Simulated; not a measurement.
# TiAs (F-43m): settings compared, part 2 of 2

### 4 Relaxation of cell and atoms, r2SCAN+D3(BJ)-ATM

Input file input.yaml:

```yaml
crystal:
  lattice:
    - [0.0, 2.88157, 2.88157]
    - [2.88157, 0.0, 2.88157]
    - [2.88157, 2.88157, 0.0]
  atoms:
    - { symbol: Ti, position: [0.0, 0.0, 0.0] }
    - { symbol: As, position: [0.75, 0.75, 0.75] }
hamiltonian:
  xc: r2scan
  pseudopotentials: { kind: paw }
  dispersion: d3bjatm
kpoints:
  mp_grid: { grid: [8, 8, 8] }
scf:
  occupations: { method: fermi_dirac, width: 0.05 }
output:
  forces: true
  stress: true
  eigenvalues: true
  write_density: true
  write_potential: true
  elf: true
  volumetric_format: npy
relax:
  f_tol: 0.01
  max_steps: 40
  cell: { stress_tol: 0.05 }
```

Potentials or basis: built-in PAW.

Command:

```
dft run input.yaml --threads 2 --pin off --max-ram 5632MiB --backend cpu --events-out ev --progress --plain --runs-dir out
```

The program printed:

```text
Warning: RAYON_NUM_THREADS=2 ignored (pool sized by the plan → 2); use --threads N
Engine: dft, aarch64-unknown-linux-gnu
Pseudopotentials: kind: paw
Pseudopotential: Ti, paw, valence charge 12, recommended cutoff 500 eV (meta_gga), Ti.paw
Pseudopotential: As, paw, valence charge 15, recommended cutoff 500 eV (meta_gga), As.paw
Functional definition: r2SCAN
  parameter k0 = 0.174
  parameter k1 = 0.065
  parameter a1 = 4.9479
  exchange = r2scan_x(k0 = k0, k1 = k1, a1 = a1)
  correlation = r2scan_c
Crystal: 2 atoms, lattice volume = 47.854 Å³
Basis set: ecut = 500 eV, 1243 PW (Γ), exchange–correlation on 120×120×120 points (64 copies of the dense FFT grid, shifted against one another)
Bands: 18, of which v1, the nominal top of the filled ones, is band 14 counted from 1 (13 counted from 0)
Symmetry: 24 space group operations
Space group: F-43m (ITA 216), of the structure as read, at distance tolerance 3.6e-5 Å
k-points: 29 of 512 (time reversal used)
Non-local potential: Ti, projectors of the file, l = 0: 3, l = 1: 2, l = 2: 3, l = 3: 1
Non-local potential: As, projectors of the file, l = 0: 2, l = 1: 2, l = 2: 3, l = 3: 1
PAW form: soft (Blöchl's): semilocal exchange-correlation on the pseudo side does not see the compensation charge
PAW frozen core: Ti, regenerated for the run's functional (the file was generated under x = pbe(κ = 0.804, μ = 0.2195149727645171), c = pbe(β = 0.06672455060314922))
PAW frozen core: As, regenerated for the run's functional (the file was generated under x = pbe(κ = 0.804, μ = 0.2195149727645171), c = pbe(β = 0.06672455060314922))
PAW one-centre angular grid: Ti, 590 points (default); XC on 160 Gauss nodes
PAW one-centre angular grid: As, 590 points (default); XC on 160 Gauss nodes
Initial density: superposition of atomic densities (neutral atoms: chi_scale 0, normalization atom), corrected by the library's trained network
Initial wavefunctions: pseudopotential atomic-orbital guess
Functional: x = r2scan, c = r2scan; τ floored in thin density (d = 2e-4 eV/Å³)
SCF iter   1: F=—  HF=-7370.196174 eV  |F-HF|=—  |Δ(HF+E_count)|=         —  Δρ=1.89e-2  dr2=2.55e-1  dr2_τ=2.02e-2  ethr=1.77e-3  ⟨swp⟩=5.5  Hψ=2274  notcnv=0
preconditioner: auto → Kerker (q_TF=auto, 2.480 Å⁻¹)  [metal: Δε(μ)=0.071 eV  Ē_g=6.401 eV  σ=0.050 eV  W_gap=0.33  n_scr=14 (ndim 8)  ℏωp=16.1 eV  f_vac=0.010  D(μ)=1.89/eV (n_scr^D=14)]
SCF iter   2: F=—  HF=-7370.179106 eV  |F-HF|=—  |Δ(HF+E_count)|=   1.71e-2  Δρ=5.64e-3  dr2=6.14e-3  dr2_τ=4.82e-3  ethr=9.44e-4  ⟨swp⟩=3.0  Hψ=1138  notcnv=0
SCF iter   3: F=—  HF=-7370.181823 eV  |F-HF|=—  |Δ(HF+E_count)|=   2.72e-3  Δρ=3.35e-3  dr2=2.63e-3  dr2_τ=2.68e-4  ethr=2.28e-5  ⟨swp⟩=2.3  Hψ=1025  notcnv=0
SCF iter   4: F=—  HF=-7370.183965 eV  |F-HF|=—  |Δ(HF+E_count)|=   2.14e-3  Δρ=5.75e-4  dr2=8.42e-5  dr2_τ=6.67e-6  ethr=9.75e-6  ⟨swp⟩=2.3  Hψ=924  notcnv=0
SCF iter   5: F=—  HF=-7370.183953 eV  |F-HF|=—  |Δ(HF+E_count)|=   1.22e-5  Δρ=1.98e-4  dr2=1.28e-5  dr2_τ=1.11e-6  ethr=3.12e-7  ⟨swp⟩=2.0  Hψ=875  notcnv=0
SCF iter   6: F=—  HF=-7370.183974 eV  |F-HF|=—  |Δ(HF+E_count)|=   2.12e-5  Δρ=8.00e-5  dr2=4.63e-6  dr2_τ=1.56e-7  ethr=4.75e-8  ⟨swp⟩=2.0  Hψ=647  notcnv=0
SCF iter   7: F=—  HF=-7370.183976 eV  |F-HF|=—  |Δ(HF+E_count)|=   1.64e-6  Δρ=1.99e-5  dr2=2.66e-7  dr2_τ=5.49e-9  ethr=1.72e-8  ⟨swp⟩=2.0  Hψ=633  notcnv=0
SCF iter   8: F=-7370.183976 eV  HF=-7370.183976 eV  |F-HF|=2.82e-9  |Δ(HF+E_count)|=   8.55e-8  Δρ=4.91e-6  dr2=1.59e-8  dr2_τ=4.33e-10  ethr=3.70e-10  ⟨swp⟩=8.9  Hψ=3177  notcnv=0
SCF 1 converged in 8 iterations: F = -7370.183976 eV  dr2 = 1.59e-8
relax step   1: F+E_penalty+E_count = -7370.18397590 eV  Δ(F+E_penalty+E_count) = +0.000e0 eV  max|allowed force component| = 1.602e-16 eV/Å  Δτ_max = 0.0000 Å  P = -1.989 GPa  Ω = 47.854 Å³  (8 SCF iters, dr2 threshold 1.00e-7 eV, accepted)
[... 21 lines left out ...]
SCF 3 converged in 4 iterations: F = -7370.191884 eV  dr2 = 1.56e-7
relax step   3: F+E_penalty+E_count = -7370.19188395 eV  Δ(F+E_penalty+E_count) = -7.003e-5 eV  max|allowed force component| = 1.309e-16 eV/Å  Δτ_max = 0.0000 Å  P = -0.010 GPa  Ω = 46.665 Å³  energy of the carried Pulay correction = +3.362e-4 eV  (4 SCF iters, dr2 threshold 1.62e-7 eV, accepted)
Initial wavefunctions: pseudopotential atomic-orbital guess (no wavefunctions were taken with the density)
iter 1 solved again at ethr=7.15e-8 eV; its pass at ethr=3.10e-3 eV (dr2=1.93e-5 eV) is discarded
SCF iter   1: F=—  HF=-7370.191561 eV  |F-HF|=—  |Δ(HF+E_count)|=         —  Δρ=4.06e-5  dr2=1.96e-7  dr2_τ=8.92e-7  ethr=7.15e-8  ⟨swp⟩=3.0  Hψ=3545  notcnv=0
SCF iter   2: F=—  HF=-7370.191560 eV  |F-HF|=—  |Δ(HF+E_count)|=   1.00e-6  Δρ=2.22e-5  dr2=1.07e-7  dr2_τ=4.43e-8  ethr=7.26e-10  ⟨swp⟩=2.0  Hψ=886  notcnv=0
SCF iter   3: F=—  HF=-7370.191560 eV  |F-HF|=—  |Δ(HF+E_count)|=   5.16e-8  Δρ=1.11e-5  dr2=2.83e-8  dr2_τ=8.70e-9  ethr=3.96e-10  ⟨swp⟩=1.6  Hψ=538  notcnv=0
SCF iter   4: F=—  HF=-7370.191561 eV  |F-HF|=—  |Δ(HF+E_count)|=   2.06e-8  Δρ=4.01e-6  dr2=6.26e-9  dr2_τ=7.74e-10  ethr=1.05e-10  ⟨swp⟩=2.0  Hψ=624  notcnv=0
SCF iter   5: F=—  HF=-7370.191561 eV  |F-HF|=—  |Δ(HF+E_count)|=   3.23e-9  Δρ=7.69e-7  dr2=4.33e-10  dr2_τ=3.07e-11  ethr=2.32e-11  ⟨swp⟩=2.6  Hψ=820  notcnv=0
SCF iter   6: F=-7370.191561 eV  HF=-7370.191561 eV  |F-HF|=7.28e-12  |Δ(HF+E_count)|=  6.64e-11  Δρ=1.25e-7  dr2=1.28e-11  dr2_τ=1.81e-13  ethr=1.00e-12  ⟨swp⟩=4.0  Hψ=2169  notcnv=0
SCF 4 converged in 6 iterations: F = -7370.191561 eV  dr2 = 1.28e-11
relax step   4: F+E_penalty+E_count = -7370.19156051 eV  Δ(F+E_penalty+E_count) = +3.234e-4 eV  max|allowed force component| = 1.256e-16 eV/Å  Δτ_max = 0.0000 Å  P = -0.014 GPa  Ω = 46.665 Å³  stress off target by 1.36e-2 GPa  SCF on the basis re-selected at this cell (its energy is not comparable with the rows above)  (6 SCF iters)
basis re-selected at this cell: Δ(F+E_penalty+E_count) = +3.234e-4 eV, ΔP = -0.004 GPa vs the last step (what re-selecting the basis moved, of the pressure what is left beyond the Pulay correction that the steps carried, after the strain that the cell walked since its last selection, with what the two solves' SCF thresholds leave and, on support functions, any second-order correction that the steps lacked; it is no measure of the basis error at this ecutwfc). This SCF's stress stands 1.36e-2 GPa from its target on what of the cell is left free (relax.cell.stress_tol is 5.00e-2 GPa) and its largest allowed force component is 1.26e-16 eV/Å (relax.f_tol is 1.00e-2 eV/Å): within both
SCF converged after 6 iterations
Free energy (F): -7370.191561 eV
Harris-Foulkes:  -7370.191561 eV  (|F-HF|=7.28e-12)
Internal energy: -7370.177123 eV  (E = F + TS)
E sigma→0 (E₀):  -7370.184342 eV
Entropy (-TS):   -0.014438 eV (-7.219 meV/atom)
Fermi energy:    9.188269 eV
--- Per-component energies (eV) ---
  E_band       = -483.789332
  E_kinetic    = 375.676762
  E_local      = -2996.053298  (includes V_loc(G=0)·N_el)
  E_nonlocal   = -662.101372
  E_hartree    = 1481.100020
  E_xc         = -167.292843
  E_vxc        = -217.182924  (∫ρ·V_xc dr)
  E_paw        = -2904.385344  (= ΣΔE_a)
  E_vpaw       = 40.198485  (= ΣTr[D̂ρ^β])
  E_aug_tail   = 0.000091  (compensation charges beyond the density's cutoff)
  E_vtau       = 13.472802  (kinetic-family band-sum trace: ∫τ·v_τ [+ j·A + Jᵃ·Aᵃ] dr)
  E_ewald      = -2495.071052
  E_disp       = -0.339223  (pairwise vdW)
  E_core_change = -1.710865  (= ΣΔE_core)
  E_smearing   = -0.014438  (= −TS)
  E_closure    = 0.000000  (closes the sum)
  Σ components = -7370.191561   (vs F -7370.191561, Δ=0.00e0)
--- Forces (eV/Å), atoms counted from 1 ---
  atom   1  Ti     0.00000000     0.00000000     0.00000000
  atom   2  As     0.00000000    -0.00000000    -0.00000000
  max |Σ_I F_I| component: 2.48e-16 eV/Å
--- Stress (GPa, compression-positive) ---
       -0.013621      -0.000000      -0.000000
       -0.000000      -0.013621       0.000000
       -0.000000       0.000000      -0.013621
  P = ⅓ Tr σ = -0.0136 GPa (-0.136 kbar)
--- Band table (eV; the first three rows and the last of 29) ---
  k-point 0: bands = ["-50.9247", "-26.7071", "-26.7071", "-26.7071", "-26.6036", "-26.6036", "-26.0326", "-26.0326", "-26.0326", "-3.0513", "6.2937", "6.2937", "6.2937", "9.7047", "9.7047", "12.5588", "13.9157", "13.9157"]
  k-point 1: bands = ["-50.9244", "-26.7046", "-26.7046", "-26.6967", "-26.6037", "-26.6037", "-26.0481", "-26.0358", "-26.0358", "-2.9235", "6.0066", "6.3491", "6.3491", "9.6607", "9.6607", "12.4965", "13.6794", "13.6794"]
  k-point 2: bands = ["-50.9238", "-26.6983", "-26.6983", "-26.6694", "-26.6038", "-26.6038", "-26.0878", "-26.0437", "-26.0437", "-2.5927", "5.4041", "6.4717", "6.4717", "9.6326", "9.6326", "11.3887", "13.1037", "13.1037"]
  k-point 28: bands = ["-50.9222", "-26.6736", "-26.6684", "-26.6169", "-26.6061", "-26.6055", "-26.1487", "-26.0850", "-26.0816", "-1.7211", "5.4130", "5.8406", "6.8772", "8.5032", "9.4704", "10.2426", "10.5703", "11.5097"]
--- Relaxed structure (3 steps of the walk, 3 accepted, 1 SCFs on fresh bases) ---
  F+E_penalty+E_count = -7370.19156051 eV   max|allowed force component| = 1.256e-16 eV/Å   (the final SCF, on the basis selected at the relaxed cell)
  cell:  # Å, volume = 46.6647 Å³
    - [1.1719355675659858e-33, 2.857499491627386, 2.857499491627386]
    - [2.857499491627386, 1.2738430082238977e-33, 2.857499491627386]
    - [2.857499491627386, 2.857499491627386, 3.821529024671693e-33]
  atoms:
    - { symbol: Ti, position: [5.820313208553733e-34, -5.040558328938879e-34, -6.5443713110532405e-34] }
    - { symbol: As, position: [0.75, 0.75, 0.75] }
```

Wall time 16 s (2 threads of Arm Neoverse V1, shared host); peak memory 0.47 GiB.

Results:

```yaml
Free_energy: -7370.1916 eV
Relaxed_volume: 23.33 Å³/atom
Relaxed_cell: a = 4.041 Å, b = 4.041 Å, c = 4.041 Å, α = 60.00°, β = 60.00°, γ = 60.00°
Space_group_after_relaxing_to_0.05_Å: F-43m (No. 216)
Energy_gained_by_relaxing: 3.8 meV/atom
Ionic_steps: 4
Pressure_after_relaxing: 0.0 GPa
Band_gap_on_the_k_mesh: none (metal or under the smearing width)
```

Step by step:
```
step  energy change (eV)  largest force (eV/Å)  volume (Å³)
   1              0.0000                0.0000        47.85
   2             -0.0078                0.0000        46.52
   3             -0.0079                0.0000        46.66
   4             -0.0076                0.0000        46.66
```

Final structure:
```
Ti As
1.0
     0.00000    2.85750    2.85750
     2.85750    0.00000    2.85750
     2.85750    2.85750    0.00000
Ti As
1 1
Direct
  0.00000 0.00000 0.00000
  0.75000 0.75000 0.75000
```

Levels at points of the mesh, in eV from the Fermi level:
| k point | band 9 | band 10 | band 11 | band 12 | band 13 | band 14 | band 15 | band 16 | band 17 | band 18 |
| --- | --- | --- | --- | --- | --- | --- | --- | --- | --- | --- |
| (0.00, 0.00, 0.00) | -35.22 | -12.24 | -2.89 | -2.89 | -2.89 | 0.52 | 0.52 | 3.37 | 4.73 | 4.73 |
| (0.00, 0.00, -0.50) | -35.24 | -11.24 | -4.53 | -2.58 | -2.58 | 0.70 | 0.70 | 0.71 | 2.92 | 2.92 |
| (0.00, -0.50, -0.50) | -35.27 | -10.91 | -4.57 | -2.18 | -2.18 | -0.66 | 1.04 | 1.05 | 1.22 | 1.22 |

Caveat: the plane-wave basis is chosen anew once the cell has moved, so the energies of steps on either side of that aren't comparable; pairwise dispersion overbinds metals, which lowers pressure and volume; the PAW data sets come from PBE, with cores solved anew for the run's functional, which leaves a small shift of forces and pressure.

### 5 Overview

```tsv
level	gap on the mesh (eV)	pressure (GPa)	relaxed volume (Å³/atom)
r2SCAN	none	0.0	23.61
r2SCAN+D3(BJ)	none	0.0	23.23
r2SCAN+D3(BJ)-ATM	none	0.0	23.33
```

Alike in all rows: task relaxation of cell and atoms; potentials or basis built-in PAW; no spin polarisation; cell relaxed; k mesh 8 × 8 × 8; cutoff (eV) 500; smearing fermi-dirac 0.05 eV.

Caveats: the plane-wave basis is chosen anew once the cell has moved, so the energies of steps on either side of that aren't comparable; the PAW data sets come from PBE, with cores solved anew for the run's functional, which leaves a small shift of forces and pressure; pairwise dispersion overbinds metals, which lowers pressure and volume (some runs); the dispersion damping was fitted for another functional or another form of the correction (some runs).

Total energies depend on the potentials used, so only differences within one code and one set of settings carry meaning.
